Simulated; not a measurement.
**BaAl4-type SrAl4**

Computed with an electronic-structure code (plane waves, PAW, 420 eV cutoff): PBE, scalar-relativistic, no spin polarisation, 10×10×10 k-mesh, Gaussian smearing of 0.05 eV. The datasets are the program's generated set soft_2.

```
Sr Al
1.0
    -2.23014    2.23014    5.62749
     2.23014   -2.23014    5.62749
     2.23014    2.23014   -5.62749
Sr Al
1 4
Direct
  0.00000 0.00000 0.00000
  0.75000 0.25000 0.50000
  0.25000 0.75000 0.50000
  0.38380 0.38380 0.00000
  0.61620 0.61620 0.00000
```

The compound is reported in the structure type of the start.

The cell above was scaled in volume, and shape and atoms were relaxed at each volume within its symmetry. Energies are counted from the cell above.

| V (Å³/atom) | ΔE (meV/atom) | P (GPa) |
| --- | --- | --- |
| 21.16 | ? | ? |
| 21.50 | 6.4 | 2.4 |
| 21.94 | 1.5 | 1.1 |
| 22.39 | 0.0 | 0.0 |
| 22.84 | 1.5 | -1.0 |
| 23.29 | 5.6 | -1.9 |
| 23.96 | 16.3 | -3.1 |
| 24.63 | 31.7 | -4.2 |

**Question.** Fill in the withheld row.

**Answer.** ΔE (meV/atom): 12.4, P (GPa): 3.4.

**Question.** What do the points give for the equilibrium volume, the bulk modulus and its pressure derivative (third-order Birch–Murnaghan)?

**Answer.** V0 = 22.39 Å³/atom, B0 = 54 GPa, B0′ = 4.3.

B0·V0 = 53.5 GPa × 22.39 Å³ = 7.48 eV/atom sets the scale: near the minimum ΔE ≈ ½ B0 V0 x², with x = V/V0 − 1, and a pressure of 0.5 GPa squeezes the volume by about 1 %. At the ends of the curve: x = −5.5 % predicts 11.3 meV/atom and the run gives 12.4; x = +10.0 % predicts 37.5 meV/atom and the run gives 31.7. Compression costs more and expansion less than the parabola says, since the crystal stiffens as it shrinks; B0′ measures that. The run is a metal.

Wall time of the runs with 5 atoms in the input, where recorded: PBE fixed-volume relaxation (7 runs), 4.6 to 7.4 s each; PBE single point, 23 s. They ran on 4 threads of Intel Xeon 6975P-C (Granite Rapids). Launch command: `dft run input.yaml --threads 4 --pin off --max-ram 7168MiB --backend cpu --events-out ev --progress --plain --runs-dir out`. Each time covers all that its run computed. The hosts were shared, so the times are rough. The program was a development build.
